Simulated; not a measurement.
# Calculated with an electronic-structure code: Zr2SnSb3, settings compared

The input file (plane waves):

```yaml
crystal:
  lattice:
    - [4.12276172, -0.05194998, 0.13490268]
    - [-0.05194998, 4.08064295, -0.15335799]
    - [0.29775198, -0.33848623, 8.72098166]
  atoms:
    - { symbol: Sn, position: [0.005912, 0.020285, 0.006363] }
    - { symbol: Zr, position: [0.009716, 0.498298, 0.726839] }
    - { symbol: Zr, position: [0.51728, 0.018025, 0.263606] }
    - { symbol: Sb, position: [0.487782, 0.500306, 0.992712] }
    - { symbol: Sb, position: [0.957801, 0.521052, 0.394242] }
    - { symbol: Sb, position: [0.484475, 0.997652, 0.613996] }
kpoints:
  mp_grid: { grid: [5, 5, 2], shift: [0.5, 0.0, 0.0] }
magnetization:
  spin_polarized: false
scf:
  occupations: { method: fermi_dirac }
hamiltonian:
  pseudopotentials: { kind: paw }
  xc: pbesol
basis:
  ecutwfc: 420
output:
  forces: true
  stress: true
  eigenvalues: true
```

Run with:

```bash
dft run input.yaml --threads 1 --pin off --max-ram 2560MiB --backend cpu --events-out ev --progress --plain --runs-dir out
```

Origin of the cell: a known structure type with other elements, at an estimated volume, so it need not be a known compound.

The smearing width isn't typed, so it takes its default of 0.1 eV.

Output of this run (shortened):

```
SCF iter   1: F=—  HF=-33434.311291 eV  Δρ=4.48e-3  dr2=3.49e-2
SCF iter   2: F=—  HF=-33434.305245 eV  Δρ=2.33e-3  dr2=9.30e-3
SCF iter   3: F=—  HF=-33434.303879 eV  Δρ=4.97e-4  dr2=7.43e-4
SCF iter   4: F=—  HF=-33434.303765 eV  Δρ=1.35e-4  dr2=6.40e-5
SCF iter   5: F=—  HF=-33434.303751 eV  Δρ=5.81e-5  dr2=1.54e-5
SCF iter   6: F=—  HF=-33434.303750 eV  Δρ=1.61e-5  dr2=1.37e-6
SCF iter   7: F=—  HF=-33434.303750 eV  Δρ=4.80e-6  dr2=1.13e-7
SCF iter   8: F=-33434.303750 eV  HF=-33434.303750 eV  Δρ=2.07e-6  dr2=1.48e-8
SCF 1 converged in 8 iterations: F = -33434.303750 eV  dr2 = 1.48e-8
SCF converged after 8 iterations
Free energy (F): -33434.303750 eV
Harris-Foulkes:  -33434.303750 eV  (|F-HF|=1.27e-8)
Internal energy: -33434.224678 eV  (E = F + TS)
E sigma→0 (E₀):  -33434.264214 eV
Entropy (-TS):   -0.079072 eV (-13.179 meV/atom)
Fermi energy:    12.701989 eV
--- Per-component energies (eV) ---
  E_band       = -652.308249
  E_kinetic    = 1479.409761
  E_local      = -6401.708533  (includes V_loc(G=0)·N_el)
  E_nonlocal   = 1229.341119
  E_hartree    = 2911.082611
  E_xc         = -1114.852069
  E_vxc        = -770.852967  (∫ρ·V_xc dr)
  E_paw        = -23370.403875  (= ΣΔE_a)
  E_vpaw       = -2010.664098  (= ΣTr[D̂ρ^β])
  E_aug_tail   = 0.000041  (compensation charges beyond the density's cutoff)
  E_ewald      = -8168.705586
  E_core_change = 1.611852  (= ΣΔE_core)
  E_smearing   = -0.079072  (= −TS)
  Σ components = -33434.303750   (vs F -33434.303750, Δ=0.00e0)
--- Forces (eV/Å), atoms counted from 1 ---
  atom   1  Sn    -0.207746    -0.524049    -0.364482
  atom   2  Zr    -0.726334     0.191917     0.942653
  atom   3  Zr    -1.044141    -0.353920     0.109444
  atom   4  Sb     0.634501     0.550202     0.083576
  atom   5  Sb     0.708034     0.280019    -0.693662
  atom   6  Sb     0.635702    -0.144175    -0.077523
  max |Σ_I F_I| component: 1.52e-5 eV/Å
--- Stress (GPa, compression-positive) ---
       -2.569440       2.440299      -2.505609
        2.440299      -2.097993       2.870289
       -2.505609       2.870289      -1.311426
  P = ⅓ Tr σ = -1.9930 GPa (-19.930 kbar)
```

The same input was run again with these changes:

1. `scf.occupations.method` fermi_dirac → gaussian; `scf.occupations.width` default → 0.3
2. `basis.ecutwfc` 420 → "550 eV"; `scf.lower_state_search` default → light
3. `basis.ecutwfc` 420 → "36.7 Ry"; `accuracy` default → high
4. `hamiltonian.xc` pbesol → r2scan; `scf.n_extra_bands` default → 16

| run | end | SCF iterations | P (GPa) | max force component (eV/Å) | moment (μB) | ΔE(σ→0) (meV/atom) |
| --- | --- | --- | --- | --- | --- | --- |
| base | converged | 8 | -1.99 | 1.044 | – | 0 |
| 1 | converged | 8 | -1.95 | 1.029 | – | -0.06 |
| 2 | converged | 8 | -2.00 | 1.044 | – | -1.05 |
| 3 | converged | 11 | -2.00 | 1.044 | – | -0.97 |
| 4 | converged | 8 | 0.91 | 1.107 | – | – |

Energies are compared only where functional, datasets, charge and starting cell are the same.

Caveats of the base run: no moments, though an odd count or open d shells may carry them; no spin-orbit coupling, though heavy elements are present; the k mesh is coarse if the cell is a metal.

Run 1: wide smearing.
Run 4: the cutoff lies below the datasets' advice.

The base run ran for 21 s on 1 thread of Arm Neoverse V1 (shared host), peak memory 0.44 GiB, from the program's own first density.
